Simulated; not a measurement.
Input

```yaml
crystal:
  lattice:
    - [-1.2164521971, 1.2164521971, 1.2164521971]
    - [1.2164521971, -1.2164521971, 1.2164521971]
    - [1.2164521971, 1.2164521971, -1.2164521971]
  atoms:
    - { symbol: Be, position: [0.0, 0.0, 0.0] }
hamiltonian:
  xc: pbe
  pseudopotentials:
    kind: paw
    paw:
      Be: "pseudopotentials/Be.paw"
basis:
  ecutwfc: 420
  fft_grid_basis: typed
kpoints:
  mp_grid: { grid: [20, 20, 20], shift: [0, 0, 0] }
magnetization:
  spin_polarized: false
scf:
  occupations: { method: fermi_dirac, width: 0.1 }
  lower_state_search: "off"
output:
  stress: true
  write_density: true
  write_potential: true
  elf: true
  volumetric_format: npy
```

and its output:

```
Engine: dft, x86_64-unknown-linux-gnu
Pseudopotentials: kind: paw
Pseudopotential: Be, paw, valence charge 2, recommended cutoff 420 eV (normal) 
Functional definition: PBE
  parameter kappa = 0.804
  parameter beta = 0.06672455060314922
  exchange = pbe_x(kappa = kappa, mu = beta*pi^2/3)
  correlation = pbe_c(beta = beta)
Crystal: 1 atoms, lattice volume = 7.200 Å³
Basis set: ecut = 420 eV, 141 PW (Γ)
Bands: 5, of which v1, the nominal top of the filled ones, is band 1 counted from 1 (0 counted from 0)
Symmetry: 48 space group operations
Space group: Im-3m (ITA 229), of the structure as read, at distance tolerance 1.9e-5 Å
k-points: 256 of 8000
Non-local potential: Be, projectors of the file, l = 0: 2, l = 1: 2, l = 2: 1
PAW form: soft (Blöchl's): semilocal exchange-correlation on the pseudo side does not see the compensation charge
PAW one-centre angular grid: Be, 110 points (default); XC on 64 Gauss nodes
Initial density: superposition of atomic densities (neutral atoms: chi_scale 0, normalization atom), corrected by the library's trained network
Initial wavefunctions: pseudopotential atomic-orbital guess
Functional: x = pbe(κ = 0.804, μ = 0.2195149727645171), c = pbe(β = 0.06672455060314922)
SCF iter   1: F=—  HF=-92.645114 eV  |F-HF|=—  |Δ(HF+E_count)|=         —  Δρ=5.70e-4  dr2=6.38e-6  ethr=1.77e-3  ⟨swp⟩=4.4  Hψ=11691  notcnv=0
SCF iter   2: F=—  HF=-92.645128 eV  |F-HF|=—  |Δ(HF+E_count)|=   1.35e-5  Δρ=2.91e-4  dr2=1.67e-6  ethr=3.19e-7  ⟨swp⟩=1.9  Hψ=3561  notcnv=0
iter 3 did not close the SCF: its close was put off for the readings that it lacked (scf_convergence_deferred on its scf_iter line)
SCF iter   3: F=-92.645111 eV  HF=-92.645111 eV  |F-HF|=1.17e-9  |Δ(HF+E_count)|=   1.70e-5  Δρ=7.83e-6  dr2=2.24e-9  ethr=8.36e-8  ⟨swp⟩=1.8  Hψ=1563  notcnv=0
iter 4 did not close the SCF: its close was put off for the readings that it lacked (scf_convergence_deferred on its scf_iter line)
SCF iter   4: F=-92.645111 eV  HF=-92.645111 eV  |F-HF|=1.23e-11  |Δ(HF+E_count)|=   1.99e-9  Δρ=2.83e-6  dr2=2.51e-10  ethr=1.12e-10  ⟨swp⟩=1.2  Hψ=1431  notcnv=0
iter 5 did not close the SCF: its close was put off for the readings that it lacked (scf_convergence_deferred on its scf_iter line)
SCF iter   5: F=-92.645111 eV  HF=-92.645111 eV  |F-HF|=2.84e-13  |Δ(HF+E_count)|=  2.03e-11  Δρ=1.11e-7  dr2=2.90e-13  ethr=1.26e-11  ⟨swp⟩=1.5  Hψ=1512  notcnv=0
SCF iter   6: F=-92.645111 eV  HF=-92.645111 eV  |F-HF|=1.42e-14  |Δ(HF+E_count)|=  1.56e-13  Δρ=6.75e-9  dr2=9.87e-16  ethr=1.00e-12  ⟨swp⟩=2.3  Hψ=3517  notcnv=0
SCF 1 converged in 6 iterations: F = -92.645111 eV  dr2 = 9.87e-16
SCF converged after 6 iterations
Free energy (F): -92.645111 eV
Harris-Foulkes:  -92.645111 eV  (|F-HF|=1.42e-14)
Internal energy: -92.641570 eV  (E = F + TS)
E sigma→0 (E₀):  -92.643340 eV
Entropy (-TS):   -0.003541 eV (-3.541 meV/atom)
Fermi energy:    9.909034 eV
--- Per-component energies (eV) ---
  E_band       = 7.465450
  E_kinetic    = 22.421622
  E_local      = 3.366080  (includes V_loc(G=0)·N_el)
  E_nonlocal   = 4.505647
  E_hartree    = 0.025914
  E_xc         = -20.246652
  E_vxc        = -21.404489  (∫ρ·V_xc dr)
  E_paw        = -59.635076  (= ΣΔE_a)
  E_vpaw       = -1.475238  (= ΣTr[D̂ρ^β])
  E_aug_tail   = -0.000001  (compensation charges beyond the density's cutoff)
  E_ewald      = -43.079105
  E_smearing   = -0.003541  (= −TS)
  E_closure    = 0.000000  (closes the sum)
  Σ components = -92.645111   (vs F -92.645111, Δ=0.00e0)
--- Stress (GPa, compression-positive) ---
       11.715657      -0.000000       0.000000
        0.000000      11.715657      -0.000000
        0.000000      -0.000000      11.715657
  P = ⅓ Tr σ = 11.7157 GPa (117.157 kbar)
--- Band table (eV; the first three rows and the last of 256) ---
  k-point 0: bands = ["-2.8412", "30.7368", "30.7368", "30.7368", "42.3856"]
  k-point 1: bands = ["-2.7509", "30.2667", "30.3423", "30.6216", "41.0850"]
  k-point 2: bands = ["-2.4795", "28.8174", "29.3648", "30.2847", "38.9422"]
  k-point 255: bands = ["14.1777", "14.1777", "14.1777", "20.1751", "20.1751"]
```

Command:

```sh
dft run input.yaml --threads 1 --pin off --max-ram 3584MiB --backend cpu --events-out ev --progress --plain --runs-dir out
```

On 1 thread of Intel(R) Xeon(R) Platinum 8259CL CPU @ 2.50GHz (Skylake/Cascade Lake) (shared host) this took about 1.8 s of wall time and 1.7 s of CPU time.
